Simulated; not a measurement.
**fluorite-structured EuCl2**

Computed with an electronic-structure code (plane waves, PAW, 420 eV cutoff): PBE+U (U_eff = 6 eV on Eu 4f), scalar-relativistic, collinear spin, 6×6×6 k-mesh, Gaussian smearing of 0.05 eV. The datasets are the program's generated set soft_2.

```cif
data_structure
_symmetry_space_group_name_H-M 'Fm-3m'
_symmetry_Int_Tables_number 225
_cell_length_a 7.0212
_cell_length_b 7.0212
_cell_length_c 7.0212
_cell_angle_alpha 90.000
_cell_angle_beta 90.000
_cell_angle_gamma 90.000
_cell_volume 346.13
loop_
_atom_site_label
_atom_site_type_symbol
_atom_site_symmetry_multiplicity
_atom_site_Wyckoff_symbol
_atom_site_fract_x
_atom_site_fract_y
_atom_site_fract_z
_atom_site_occupancy
Eu1 Eu 4 a 0.00000 0.00000 0.00000 1
Cl1 Cl 8 c 0.25000 0.75000 0.75000 1
```

The cell came from substitution into a structure type; whether the compound takes it is for experiment to say.

Magnetic state: ferromagnetic, site spin moments Eu 6.90 μB.

The cell above was scaled in volume, its shape and atoms being fixed by the lattice's symmetry. Energies are counted from the cell above.

Cell and atoms are those of this level's equilibrium.

```tsv
V (Å³/atom)	ΔE (meV/atom)	P (GPa)	gap on the mesh (eV)	largest moment (μB)
27.26	10.5	2.2	3.66	6.89
27.69	5.4	1.6	3.72	6.89
28.27	?	?	?	?
28.84	0.0	0.0	3.84	6.90
29.42	1.2	-0.7	3.82	6.91
30.00	4.6	-1.2	3.81	6.91
30.86	13.5	-2.0	3.79	6.92
31.73	26.2	-2.7	3.78	6.92
```

Question: Fill in the withheld row.

Answer: ΔE (meV/atom): 1.3, P (GPa): 0.7, gap on the mesh (eV): 3.79, largest moment (μB): 6.90.

Question: What do the points give for the equilibrium volume, the bulk modulus and its pressure derivative (third-order Birch–Murnaghan)?

Answer: V0 = 28.85 Å³/atom, B0 = 35 GPa, B0′ = 4.5.

B0·V0 = 34.7 GPa × 28.85 Å³ = 6.25 eV/atom sets the scale: near the minimum ΔE ≈ ½ B0 V0 x², with x = V/V0 − 1, and a pressure of 0.3 GPa squeezes the volume by about 1 %. At the ends of the curve: x = −5.5 % predicts 9.5 meV/atom and the run gives 10.5; x = +10.0 % predicts 31.2 meV/atom and the run gives 26.2. The curve is steeper than the parabola on the compressed side and flatter on the expanded side: the bulk modulus rises with pressure.

Spin–orbit coupling, which matters for such heavy elements, is left out. The run wasn't fully tested for a lower electronic state. Site moments are of spin, integrated over atomic spheres.

Cost: 8 of the runs behind this (inputs of 3 atoms) took 4.7 to 19 s of wall time each (median 5.5 s), on 2 threads of Intel Xeon Platinum 8259CL (Skylake/Cascade Lake). Launch command: `dft run input.yaml --threads 2 --pin off --max-ram 2662MiB --backend cpu --events-out ev --progress --plain --runs-dir out`. The hosts were shared, and the program was a development build.
